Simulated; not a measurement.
**What a trial cell of TaO2 relaxes into**

Theory: DFT PBE, scalar-relativistic, plane waves, PAW.

The start puts TaO2 on the beta-cristobalite structure type (Fd-3m, No. 227), with Ta in place of Si, at a guessed volume.

The final relaxation ran on this input, with the default PAW datasets:

```yaml
crystal:
  lattice:
    - [0.0, 4.4115110769, 4.4115110769]
    - [4.4115110769, 0.0, 4.4115110769]
    - [4.4115110769, 4.4115110769, 0.0]
  atoms:
    - { symbol: Ta, position: [0.0, 0.0, 0.0] }
    - { symbol: Ta, position: [0.25, 0.25, 0.25] }
    - { symbol: O, position: [0.125, 0.125, 0.125] }
    - { symbol: O, position: [0.625, 0.125, 0.125] }
    - { symbol: O, position: [0.125, 0.125, 0.625] }
    - { symbol: O, position: [0.125, 0.625, 0.125] }
basis:
  ecutwfc: 420
kpoints:
  mp_grid: { grid: [8, 8, 8] }
hamiltonian:
  xc: pbe
scf:
  occupations: { method: gaussian, width: 0.1 }
output:
  forces: true
  stress: true
  eigenvalues: true
relax:
  adjacent_minimum: "off"
  f_tol: 0.01
  max_steps: 80
  cell: { stress_tol: 0.05 }
```

Launched as:

```bash
dft run input.yaml --threads 1 --pin off --max-ram 2560MiB --backend cpu --events-out ev --progress --plain --runs-dir out
```

Time: 28 s on 1 thread of Arm Neoverse V1 (shared host), peak memory 0.47 GiB.

End of the output:

```
SCF converged after 4 iterations
Free energy (F): -22137.818216 eV
Harris-Foulkes:  -22137.818216 eV  (|F-HF|=2.18e-11)
Internal energy: -22137.793314 eV  (E = F + TS)
E sigma→0 (E₀):  -22137.805765 eV
Entropy (-TS):   -0.024902 eV (-4.150 meV/atom)
Fermi energy:    4.864775 eV
--- Per-component energies (eV) ---
  E_band       = -817.379366
  E_kinetic    = 1427.785011
  E_local      = -6373.140103  (includes V_loc(G=0)·N_el)
  E_nonlocal   = 223.533818
  E_hartree    = 2526.201338
  E_xc         = -726.681078
  E_vxc        = -776.952119  (∫ρ·V_xc dr)
  E_paw        = -17427.516651  (= ΣΔE_a)
  E_vpaw       = -371.019254  (= ΣTr[D̂ρ^β])
  E_aug_tail   = 0.009970  (compensation charges beyond the density's cutoff)
  E_ewald      = -1787.985619
  E_smearing   = -0.024902  (= −TS)
  E_closure    =  0.000000  (closes the sum)
  Σ components = -22137.818216   (vs F -22137.818216, Δ=0.00e0)
--- Forces (eV/Å), atoms counted from 1 ---
  atom   1  Ta     0.00000000     0.00000000     0.00000000
  atom   2  Ta     0.00000000     0.00000000     0.00000000
  atom   3  O      0.00000000     0.00000000     0.00000000
  atom   4  O      0.00000000     0.00000000     0.00000000
  atom   5  O      0.00000000     0.00000000     0.00000000
  atom   6  O      0.00000000     0.00000000     0.00000000
  max |Σ_I F_I| component: 4.63e-18 eV/Å
--- Stress (GPa, compression-positive) ---
        0.009675       0.000000       0.000000
        0.000000       0.009675       0.000000
        0.000000       0.000000       0.009675
  P = ⅓ Tr σ = 0.0097 GPa (0.097 kbar)
--- Relaxed structure (2 steps of the walk, 2 accepted, 1 SCFs on fresh bases) ---
  F+E_penalty+E_count = -22137.81821589 eV   max|allowed force component| = 6.168e-17 eV/Å   (the final SCF, on the basis selected at the relaxed cell)
  cell:  # Å, volume = 172.0037 Å³
    - [0.000000, 4.414037, 4.414037]
    - [4.414037, 0.000000, 4.414037]
    - [4.414037, 4.414037, 0.000000]
  atoms:
    - { symbol: Ta, position: [0.000000, 0.000000, 0.000000] }
    - { symbol: Ta, position: [0.25, 0.25, 0.25] }
    - { symbol: O, position: [0.125, 0.125, 0.125] }
    - { symbol: O, position: [0.625000, 0.125, 0.125] }
    - { symbol: O, position: [0.125, 0.125, 0.625000] }
    - { symbol: O, position: [0.125, 0.625000, 0.125] }
```

Absolute energies hang on the potentials; compare differences alone.

The result has space group Fd-3m (No. 227). Around Ta lie 4 O at 1.91 Å; O has 2 Ta at 1.91 Å.

Against the elements it lies at -2.24 eV/atom. Formation energies are uncorrected and refer to the elements' standard structures at the same level (O₂ as a molecule).

For metals, differences of a few meV/atom aren't resolved. Spin–orbit coupling is left out.

Symmetry constrained the relaxation, so the result can be a saddle point.